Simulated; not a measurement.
Method: DFT PBE, scalar-relativistic, plane waves, PAW. All cells share a 420 eV cutoff and Γ-centred k meshes spaced about 0.3 Å⁻¹ or finer (0.25 for metals, 2π included). These runs have no spin polarisation.

This relaxed Mg₃Co₂C cell comes from a structure search over trial cells.

```yaml
crystal:
  lattice:
    - [3.66415, 0.00000, 0.00000]
    - [0.00000, 3.66415, 0.00000]
    - [0.00000, 0.00000, 7.11576]
  atoms:
    - { symbol: Mg, position: [0.00000, 0.00000, 0.26156] }
    - { symbol: Mg, position: [0.00000, 0.00000, 0.73844] }
    - { symbol: Mg, position: [0.50000, 0.50000, 0.50000] }
    - { symbol: Co, position: [0.00000, 0.50000, 0.00000] }
    - { symbol: Co, position: [0.50000, 0.00000, 0.00000] }
    - { symbol: C, position: [0.50000, 0.50000, 0.00000] }
```

Wave vectors count in units of this cell's reciprocal vectors.

Question: Is it a true minimum?

Answer: No. The phonons on a 2×2×1 q mesh of the computed 6-atom cell go imaginary, to 99i cm⁻¹ at q = (0.00, -0.50, 0.00). (Phonon run: 8×8×6 k mesh, Gaussian smearing of 0.10 eV.) With atoms moved at random and symmetry off, it falls by 75 meV/atom into Pmma (No. 51). Conventional cell: a = 7.487 Å, b = 3.623 Å, c = 6.640 Å. Around Mg on a site of symmetry m lie 3 Co at 2.57–2.63 Å, 1 Co at 2.79 Å, 4 Mg at 2.91–3.05 Å and 2 C at 2.95 Å; Mg on a site of symmetry mm2 has 1 C at 2.43 Å, 2 Co at 2.79 Å and 4 Mg at 2.97 Å; Co on a site of symmetry mm2 is surrounded by 2 C at 1.84 Å, 2 Mg at 2.57 Å, 4 Co at 2.62 Å and 4 Mg at 2.79 Å; C is surrounded by 4 Co at 1.84–1.87 Å, 1 Mg at 2.43 Å and 4 Mg at 2.95 Å; 1 more site not described.

```xyz
12
Lattice="7.4867 0.0000 0.0000 0.0000 3.6229 0.0000 0.0000 0.0000 6.6397" Properties=species:S:1:pos:R:3 pbc="T T T"
Mg    7.0721    1.8115    1.4653
Mg    4.1581    1.8115    1.4653
Mg    0.4147    1.8115    5.1744
Mg    3.3287    1.8115    5.1744
Mg    1.8717    0.0000    0.9338
Mg    5.6151    0.0000    5.7059
Co    1.8717    1.8115    3.0610
Co    5.6151    1.8115    3.5788
Co    3.7434    0.0000    3.3199
Co    0.0000    0.0000    3.3199
C     1.8717    0.0000    3.3661
C     5.6151    0.0000    3.2736
```

Spin polarisation was left out, though Co can carry moments; a magnetic state may lie lower. Phonons of metals hang on the k mesh and the smearing.

Wall-clock times, where recorded: PBE cell relaxation (2 runs, 6 to 12 atoms), 1.8 to 2 min each on 1 to 4 threads; PBE phonon run, 9.6 min on 3 threads. They ran on Arm Neoverse V1. Launch command of the longest: `dft run input.yaml --threads 3 --pin off --max-ram 7680MiB --backend cpu --events-out ev --progress --plain --runs-dir out`. Each time covers all that its run computed. The hosts were shared with other jobs. The program was a development build.
